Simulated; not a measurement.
**Structure relaxation of BaMg2**

Theory: DFT PBE, scalar-relativistic, plane waves, PAW. Cutoff 420 eV, Γ-centred k mesh, Gaussian smearing, no spin polarisation in the final step.

The start puts BaMg2 on the cadmium chloride structure type (R-3m, No. 166), with Ba in place of Cd, Mg in place of Cl, at a guessed volume.

```
Ba Mg
1.0
     2.14992    1.24125    6.49330
    -2.14992    1.24125    6.49330
     0.00000   -2.48251    6.49330
Ba Mg
1 2
Direct
  0.00000 0.00000 0.00000
  0.75000 0.75000 0.75000
  0.25000 0.25000 0.25000
```

Cell and atoms relax at zero pressure; the relaxation can't lower the symmetry of the start. After a coarse first stage the cell is made exact in the group found at 0.06 Å.

Formation energies are uncorrected and refer to the elements' standard structures at the same level.

Q: Which crystal results?

A: It keeps R-3m (No. 166), but not the shape of the type it started on. Conventional cell: a = 3.799 Å, c = 25.237 Å. Around Ba lie 6 Mg at 3.75 Å and 6 Ba at 3.80 Å; Mg has 3 Mg at 3.19 Å, 3 Ba at 3.75 Å and 6 Mg at 3.80 Å.

Space group R-3m:H (No. 166). a = 3.799 Å, b = 3.799 Å, c = 25.237 Å, α = 90.00°, β = 90.00°, γ = 120.00°
| atom | site | symmetry | x | y | z |
| --- | --- | --- | --- | --- | --- |
| Ba | 3a | -3m | 0.0000 | 0.0000 | 0.0000 |
| Mg | 6c | 3m | 0.0000 | 0.0000 | 0.7874 |

Q: What are its volume, energy, density and gap?

A: The volume per atom is 35.05 Å³. The density is 2.94 g/cm³ and the energy over the elements is 0.19 eV/atom. The gap on the 12×12×12 mesh is 0 eV (a metal).

The final run used a 12×12×12 mesh on its 3-atom cell and 0.10 eV smearing. The k mesh leaves about 4 meV/atom of noise in metals. Symmetry constrained the relaxation, so the result can be a saddle point. The steps took roughly 2.7 core-minutes in all.